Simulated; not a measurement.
Method: DFT PBE, scalar-relativistic, plane waves, PAW. All cells share a 420 eV cutoff and Γ-centred k meshes spaced at most about 0.3 Å⁻¹ (about 0.25 or finer for metals, 2π included). No spin polarisation.

These are static total energies at zero pressure.

Two forms of SnO3 were relaxed alike.

A.

```cif
data_structure
_symmetry_space_group_name_H-M 'P6_3/mmc'
_symmetry_Int_Tables_number 194
_cell_length_a 4.4641
_cell_length_b 4.4641
_cell_length_c 5.0862
_cell_angle_alpha 90.000
_cell_angle_beta 90.000
_cell_angle_gamma 120.000
_cell_volume 87.78
loop_
_atom_site_label
_atom_site_type_symbol
_atom_site_symmetry_multiplicity
_atom_site_Wyckoff_symbol
_atom_site_fract_x
_atom_site_fract_y
_atom_site_fract_z
_atom_site_occupancy
Sn1 Sn 2 c 0.33333 0.66667 0.25000 1
O1 O 6 h 0.83003 0.66006 0.25000 1
```

B.

```cif
data_structure
_symmetry_space_group_name_H-M 'P6_3/mmc'
_symmetry_Int_Tables_number 194
_cell_length_a 3.6787
_cell_length_b 3.6787
_cell_length_c 7.9122
_cell_angle_alpha 90.000
_cell_angle_beta 90.000
_cell_angle_gamma 120.000
_cell_volume 92.73
loop_
_atom_site_label
_atom_site_type_symbol
_atom_site_symmetry_multiplicity
_atom_site_Wyckoff_symbol
_atom_site_fract_x
_atom_site_fract_y
_atom_site_fract_z
_atom_site_occupancy
Sn1 Sn 2 c 0.33333 0.66667 0.25000 1
O1 O 2 b 0.00000 0.00000 0.25000 1
O2 O 4 f 0.33333 0.66667 0.50775 1
```

Task: Which form is favoured at zero pressure, and by what margin per atom?

Result: B is lower, by 0.49 eV/atom. A has space group P6_3/mmc (No. 194), 11.0 Å³/atom and a gap of 0.42 eV on its mesh; B has space group P6_3/mmc (No. 194), 11.6 Å³/atom and no gap. Counting O atoms around Sn (those within 1.25 times the shortest such distance or 1.15 times the sum of covalent radii), A has Sn 6 and B has Sn 5. In A, Sn is surrounded by 6 O at 2.23 Å and 6 O at 2.84 Å; around O lie 4 O at 2.19–2.28 Å, 2 Sn at 2.23 Å, 2 Sn at 2.84 Å and 4 O at 2.86 Å. In B, Sn has 5 O at 2.04–2.12 Å; O on a site of symmetry -6m2 has 3 Sn at 2.12 Å; O on a site of symmetry 3m has 1 Sn at 2.04 Å and 3 O at 2.13 Å. Both come from invented guesses.

Weakly bound directions are ill-defined at this level, which has no dispersion term (P6_3/mmc at 11.0 Å³/atom), and this can change margins and order among such cells. Kohn–Sham gaps at this level usually fall short of measured ones. Cells relaxed within their symmetry can be saddle points.
